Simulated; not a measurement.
Property card for BeZn₄O₃

Theory: DFT PBE, scalar-relativistic, plane waves, PAW.

Cutoff 420 eV; k points 12×12×4 on the computed 8-atom cell (Γ-centred); Gaussian smearing, width 0.10 eV; no spin polarisation.

The structure is relaxed at this level of theory with its symmetry kept, and needn't be the ground state of this composition.

Space group P3m1 (No. 156), trigonal, a = 3.023 Å, c = 11.928 Å. Be has 1 O at 1.58 Å and 3 O at 1.82 Å; Zn on its first site is surrounded by 3 O at 1.99 Å and 3 Zn at 2.75 Å; Zn on its second site has 4 O at 1.93–1.96 Å; Zn on its third site has 1 O at 1.97 Å and 3 Zn at 2.62 Å; Zn on its fourth site has 6 Zn at 2.62–2.75 Å and 6 Zn at 3.02 Å; around O on its first site lie 4 Zn at 1.93–1.99 Å; 2 more sites not described.

| Item | Value |
| --- | --- |
| Volume per atom | 11.80 Å³ |
| Formation energy from the elements' standard states (uncorrected) | -1.224 eV/atom |
| Kohn–Sham band gap | none (metal) |
| Density of states at the Fermi level | 0.3 states/eV per cell |
| Bulk modulus | 96 GPa |
| Its pressure derivative | 4.5 |
| Bader charge by site (e) | Be (1 in the cell) 1.73, Zn (1 in the cell) 0.85, Zn (1 in the cell) 1.22, Zn (1 in the cell) 0.32, Zn (1 in the cell) 0.00, O (1 in the cell) -1.20, O (1 in the cell) -1.38, O (1 in the cell) -1.55 |

The cell was found from a proposed guess, not taken from experiment.

Wall times with 8 atoms in the input, where recorded: PBE cell relaxation (2 runs), 54 s to 4 min each; PBE single point, 4.7 min. They ran on one thread of AMD EPYC 7R43 (Zen 3). Launch command: `dft run input.yaml --threads 1 --pin off --max-ram 2560MiB --backend cpu --events-out ev --progress --plain --runs-dir out`. Each time covers all that its run computed. The hosts were shared, so the times are rough. The program was a development build.
